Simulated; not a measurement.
## Si5GeC6: rattling a relaxed structure

It was reached by relaxing an invented guess, and it needn't be the stable form of this composition.

Method: DFT PBE, scalar-relativistic, plane waves, PAW. Plane waves to 420 eV, a k mesh through Γ of 12×12×2 on the computed 12-atom cell and Gaussian smearing (0.02 eV); no spin polarisation.

The cell below (12 atoms, space group P3m1 (No. 156)) is relaxed within its symmetry.

```
Si Ge C
1.0
     3.11780    0.00000    0.00000
    -1.55890    2.70010    0.00000
     0.00000    0.00000   15.36523
Si Ge C
5 1 6
Direct
  0.33333 0.66667 0.00529
  0.33333 0.66667 0.33508
  0.33333 0.66667 0.66459
  0.66667 0.33333 0.17021
  0.66667 0.33333 0.49995
  0.66667 0.33333 0.83449
  0.33333 0.66667 0.12952
  0.33333 0.66667 0.45924
  0.33333 0.66667 0.78789
  0.66667 0.33333 0.29437
  0.66667 0.33333 0.62409
  0.66667 0.33333 0.96528
```

For the test it was strained at random (σ = 1.5 % a component), the atoms were moved at random (σ = 0.10 Å), and all was relaxed again on a coarse 6×6×1 mesh (in the run’s order of axes) with 0.10 eV smearing, with no symmetry imposed.

Task: What happens?

Result: It returns, within 1 meV/atom of the unmoved cell on that mesh and with the same symmetry when read at 0.1 Å. So it is stable against the distortions that fit this cell and that this random move excites. Modes that don't fit the cell aren't tested.

Wall-clock times with 12 atoms in the input, where recorded: PBE single point, 5.8 s; PBE cell relaxation (2 runs), 1.7 to 2.6 min each. They ran on one thread of AMD EPYC (Zen 3). Launch command: `dft run input.yaml --threads 1 --pin off --max-ram 2560MiB --backend cpu --events-out ev --progress --plain --runs-dir out`. Each time covers all that its run computed. The hosts were shared, so the times are rough. The program was a development build.
